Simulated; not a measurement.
## ZnCd2S3: rattling a relaxed structure

The cell was found from a structure generator's guess, not taken from experiment.

Level of theory: DFT PBE, scalar-relativistic, plane waves, PAW. Settings: cutoff 420 eV, Γ-centred mesh 6×6×4 on the computed 12-atom cell, Gaussian smearing of 0.02 eV; no spin polarisation.

The cell below (12 atoms, space group Cmc2_1 (No. 36)) is relaxed within its symmetry.

```xyz
12
Lattice="6.1181 -3.5331 0.0000 6.1181 3.5331 0.0000 0.0000 0.0000 6.6325" Properties=species:S:1:pos:R:3 pbc="T T T"
Zn    6.1181   -2.4008    0.0236
Zn    6.1181    2.4008    3.3398
Cd    8.1160    1.2014    0.0275
Cd    4.1203    1.2014    0.0275
Cd    4.1203   -1.2014    3.3437
Cd    8.1160   -1.2014    3.3437
S     8.0388    1.2487    2.5929
S     4.1975    1.2487    2.5929
S     6.1181   -2.4985    2.3962
S     4.1975   -1.2487    5.9092
S     6.1181    2.4985    5.7125
S     8.0388   -1.2487    5.9092
```

For the test it was strained at random (σ = 1.5 % a component), the atoms were moved at random (σ = 0.15 Å), and all was relaxed again on a coarse 2×2×2 mesh (in the run’s order of axes) with 0.10 eV smearing, with no symmetry imposed.

**Question.** What happens?

**Answer.** It returns, within 1 meV/atom of the unmoved cell on that mesh and with the same symmetry when read at 0.1 Å. No instability shows in this cell; modes of other wave vectors, which need another repeat, aren't tested.

Wall times with 12 atoms in the input, where recorded: PBE single point, 4.7 s; PBE cell relaxation (2 runs), 43 s to 2.5 min each. They ran on 4 threads of Intel Xeon at 2.5 GHz (Skylake/Cascade Lake). Launch command: `dft run input.yaml --threads 4 --pin off --max-ram 8192MiB --backend cpu --events-out ev --progress --plain --runs-dir out`. This isn't a like-for-like benchmark. The hosts were shared, so the times are rough. The program was a development build.
